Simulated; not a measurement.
TaTe2: frozen-core PAW against all-electron methods

```yaml
crystal:
  lattice:
    - [3.70092, 0.00000, 0.00000]
    - [-1.85046, 3.20509, 0.00000]
    - [0.00000, 0.00000, 7.44124]
  atoms:
    - { symbol: Ta, position: [0.00000, 0.00000, 0.00000] }
    - { symbol: Te, position: [0.33333, 0.66667, 0.24505] }
    - { symbol: Te, position: [0.66667, 0.33333, 0.75495] }
```

Atom numbers follow the list: Ta1, Te2, Te3.

The cell was built from the CdI2 type and relaxed in the same program, and has space group P-3m1; it needn't be a known or the stable phase.

Spin polarisation is left out, and whether a magnetic state lies lower isn't shown here.

No spin–orbit coupling, which matters for the heavy atoms here.

Methods: DFT, PBE, PAW with the program's default frozen-core files, scalar-relativistic; DFT, PBE, all-electron PAW with datasets made for the crystal, scalar-relativistic; DFT, PBE, all-electron LAPW, scalar-relativistic.

For PAW: a Γ-centred 12×12×7 k mesh, Fermi–Dirac smearing of 0.05 eV, cutoff 420 eV, no spin polarisation. The crystal-made all-electron datasets (AE datasets) take a cutoff of 400 eV at this cell. LAPW targets a basis error of 1 meV/atom. The runs share mesh, smearing and spin set-up. Plane-wave (PAW) pressures include the program's estimate of the Pulay term.

Stress and pressure are positive in compression.

Spin–orbit coupling is left out, which moves gradients at and beside heavy atoms by some per cent and at worst by a factor of two.

In a metal, gradients converge slowly with the k mesh: the values move by tens of per cent from one mesh to another, at times in sign, so only the comparison on one mesh counts.

Levels count from the Fermi level.

```
                             quantity     PAW  AE datasets    LAPW
                       pressure (GPa)    0.03         0.06    0.06
       highest filled level at L (eV)  -0.840       -0.838  -0.838
         lowest empty level at L (eV)   1.817        1.820   1.820
       highest filled level at M (eV)  -0.859       -0.860  -0.860
         lowest empty level at M (eV)   1.817        1.820   1.820
       highest filled level at A (eV)  -2.222       -2.221  -2.221
         lowest empty level at A (eV)   0.180        0.180   0.180
field gradient Vzz at Ta1 (10²¹ V/m²)       ?            ?       –
field gradient Vzz at Te2 (10²¹ V/m²)       ?       -10.22       –
```

Problem. Give the missing entry: row "field gradient Vzz at Te2 (10²¹ V/m²)", column "PAW".

Solution. -10.05.

Problem. Give the missing entry: row "field gradient Vzz at Ta1 (10²¹ V/m²)", column "PAW".

Solution. -20.50.

Problem. Give the missing entry: row "field gradient Vzz at Ta1 (10²¹ V/m²)", column "AE datasets".

Solution. -19.93.

Timing: 3 timed runs behind this (inputs of 3 atoms) took 43 s to 2.2 min of wall time each, on one thread (processor not recorded). The program was a development build.
